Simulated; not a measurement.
Computed with DFT PBE, scalar-relativistic, plane waves, PAW. Cutoff 420 eV, Γ-centred meshes of about 0.25 Å⁻¹ or finer for metals and 0.3 Å⁻¹ for insulators (2π included), Gaussian smearing. No spin polarisation.

These are static total energies at zero pressure.

Two forms of LaHfO were relaxed alike.

A.

```cif
data_structure
_symmetry_space_group_name_H-M 'P-6m2'
_symmetry_Int_Tables_number 187
_cell_length_a 3.6229
_cell_length_b 3.6229
_cell_length_c 5.7470
_cell_angle_alpha 90.000
_cell_angle_beta 90.000
_cell_angle_gamma 120.000
_cell_volume 65.33
loop_
_atom_site_label
_atom_site_type_symbol
_atom_site_symmetry_multiplicity
_atom_site_Wyckoff_symbol
_atom_site_fract_x
_atom_site_fract_y
_atom_site_fract_z
_atom_site_occupancy
La1 La 1 f 0.66667 0.33333 0.50000 1
Hf1 Hf 1 c 0.33333 0.66667 0.00000 1
O1 O 1 e 0.66667 0.33333 0.00000 1
```

B.

```cif
data_structure
_symmetry_space_group_name_H-M 'P4/mmm'
_symmetry_Int_Tables_number 123
_cell_length_a 3.7196
_cell_length_b 3.7196
_cell_length_c 4.3003
_cell_angle_alpha 90.000
_cell_angle_beta 90.000
_cell_angle_gamma 90.000
_cell_volume 59.50
loop_
_atom_site_label
_atom_site_type_symbol
_atom_site_symmetry_multiplicity
_atom_site_Wyckoff_symbol
_atom_site_fract_x
_atom_site_fract_y
_atom_site_fract_z
_atom_site_occupancy
La1 La 1 d 0.50000 0.50000 0.50000 1
Hf1 Hf 1 a 0.00000 0.00000 0.00000 1
O1 O 1 b 0.00000 0.00000 0.50000 1
```

Problem. Which is lower in energy, and by how much?

Solution. B is lower, by 167 meV/atom. A has space group P-6m2 (No. 187), 21.8 Å³/atom and no gap on its mesh; B has space group P4/mmm (No. 123), 19.8 Å³/atom and no gap. Counting O atoms around Hf and La (those within 1.25 times the shortest such distance or 1.15 times the sum of covalent radii, 1.27 where that leaves under three), A has La 2, Hf 3 and B has La 4, Hf 2. The denser one is the lower, and pressure would at first widen the difference. Both come from trial cells of a structure search, whose lowest cell (Cmmm, 19.8 Å³/atom) lies 11 meV/atom below the lower of the two.

These runs have no spin–orbit coupling, which can matter for Hf. In P-6m2, P4/mmm an odd number of electrons in the primitive cell allows no gap without spin; a larger cell or a magnetic state could open one. A magnetic state wasn't ruled out in cells without spin, among them P-6m2, P4/mmm. B has imaginary phonons (to 50i cm⁻¹), so it is a saddle point at this level. A kick in its own cell came back all the same. Other cells relaxed within their symmetry can be saddle points. Some candidate types were left out of the draw beforehand, so a known form may be missing.

Wall-clock times, where recorded: PBE cell relaxation (3 runs, 3 to 6 atoms), 27 to 51 s each on 1 to 4 threads; PBE phonon run, 5.9 min on 3 threads. They ran on Intel Xeon Platinum 8259CL (Skylake/Cascade Lake). Launch command of the longest: `dft run input.yaml --threads 3 --pin off --max-ram 7680MiB --backend cpu --events-out ev --progress --plain --runs-dir out`. This isn't a like-for-like benchmark. The hosts were shared, and the program was a development build.
